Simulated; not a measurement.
Method: DFT PBE, scalar-relativistic, plane waves, PAW. Each cell gets a short relaxation within its symmetry: 420 eV, a coarse mesh through Γ, smearing of 0.2 eV, at most 16 steps to 0.08 eV/Å and 0.8 GPa. No spin polarisation. Energies are free energies per atom, good to about 0.1 eV/atom between metallic cells, end volumes are rough, and groups of ends are read at 0.1 Å.

Two trial cells of Al3Cu2, not yet relaxed:

A.

```
Al Cu
1.0
     3.88248    0.00000    0.00000
    -1.94124    3.36233    0.00000
     0.00000    0.00000    6.71709
Al Cu
3 2
Direct
  0.33333 0.66667 0.50000
  0.66667 0.33333 0.50000
  0.00000 0.00000 0.00000
  0.00000 0.00000 0.31903
  0.00000 0.00000 0.68097
```

B.

```
Al Cu
1.0
     5.94145    0.00000    0.00000
    -2.97073    5.14545    0.00000
     0.00000    0.00000    5.65155
Al Cu
6 4
Direct
  0.50025 0.00000 0.00000
  0.00000 0.50025 0.00000
  0.49975 0.49975 0.00000
  0.50025 0.00000 0.50000
  0.00000 0.50025 0.50000
  0.49975 0.49975 0.50000
  0.00000 0.00000 0.25000
  0.00000 0.00000 0.75000
  0.33333 0.66667 0.25000
  0.66667 0.33333 0.75000
```

Task: Compare their energies before and after the relaxation.

Result: As given, B is lower by 0.31 eV/atom. Relaxed, B is lower by 0.36 eV/atom, so the order holds. A goes from P6/mmm at 17.5 Å³/atom to P6/mmm at 21.9 Å³/atom and gains 0.28 eV/atom. B goes from P-62c at 17.3 Å³/atom to P-62c at 16.7 Å³/atom and gains 0.34 eV/atom. The closest pair in A goes from Al–Cu at 2.14 Å to Al–Cu at 2.32 Å. The closest pair in B goes from Al–Cu at 2.22 Å to Al–Cu at 2.41 Å. At the end: counting all near atoms (those within 1.25 times the shortest distance at each site; a plus sign parts nearer from farther groups; a slash parts the counts of unlike sites), A has Al 2/3+6, Cu 2+6 and B has Al 4, Cu 6. The lowest end among all the guesses of this search lies 0.26 eV/atom under the better of the two.

Timing: of two of the runs behind this (PBE cell relaxation; inputs of 5 to 10 atoms), the shorter took 14 s of wall time and the longer 2.1 min, on one thread of AMD EPYC 7R43 (Zen 3). Launch command: `dft run input.yaml --threads 1 --pin off --max-ram 2560MiB --backend cpu --events-out ev --progress --plain --runs-dir out`. The hosts were shared, so the times are rough. The program was a development build.
